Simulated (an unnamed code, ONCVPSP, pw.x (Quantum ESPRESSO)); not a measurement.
## Equation-of-state test of one ONCV potential (silicon (Si))

silicon, optimised norm-conserving Vanderbilt (ONCV), made with ONCVPSP 4.0.1 (LDA (Perdew-Wang 92), scalar-relativistic). Core [Ne], reference 3s2 3p2. Waves: 3s: rc 1.80 bohr, ncon 5, nbas 9, qcut 3.6 1/bohr, 2 projectors, debl 3.3 Ha; 3p: rc 2.35 bohr, ncon 4, nbas 9, qcut 3.9 1/bohr, 2 projectors, debl 1.2 Ha; d scattering state at 0.37 Ha: rc 2.00 bohr, ncon 4, nbas 7, qcut 5.1 1/bohr, 2 projectors, debl 2.8 Ha. Local part: polynomial inside 1.10 bohr (lpopt 5, dvloc0 6 Ha). Core correction: polynomial model core, fcfact 0.2.

Crystal test: diamond Si in pw.x 7.5, no spin, 9³ k-points, Fermi–Dirac smearing 0.01 Ry, cutoffs 120/480 Ry. The reference is all-electron LAPW (unnamed code) with the same functional, mesh and smearing; V0 and B0 come from Birch–Murnaghan fits to the pressures at five volumes. Errors are pseudo minus all-electron; Δ is the rms difference of the E(V) curves that follow from these fits, minima aligned, over ±6 % about the mean V0. Mesh and smearing are coarse, so the numbers serve the comparison and aren't converged zero-temperature values; the lattice is a test structure that the element need not adopt.

```csv
V (Å³/atom),P all-electron (GPa),P pseudo (GPa)
18.709,5.46,5.13
19.202,2.53,2.24
19.694,-0.03,-0.30
20.186,-2.29,-2.53
20.679,-4.26,-4.48
```

All-electron: a0 = 5.400 Å (V0 = 19.69 Å³/atom), B0 = 96.2 GPa.

Pseudopotential: mean pressure error (GPa): -0.27; a0 (Å): 5.395; a0 error (%): -0.09; B0 error (%): +0.0; Δ (meV/atom): 1.2. The largest radius (2.35 bohr) exceeds half the bond length (2.21 bohr), so the spheres overlap, which is one possible source of error among others.

Task: At the middle volume, how do free energy and pressure move when the wave cutoff is lowered (ecutrho kept at four times it)?

Result:

```csv
cutoff (Ry),shift of F (meV/atom),shift of P (GPa)
54,+11.3,-0.06
72,+5.8,+0.05
96,+4.2,-0.01
```

The run at the middle volume (35 k-points, 7 iterations) took about 39 s on one core of a shared host (AMD EPYC 7R43 64-Core Processor, 256 threads, 1004 GiB, load 165).
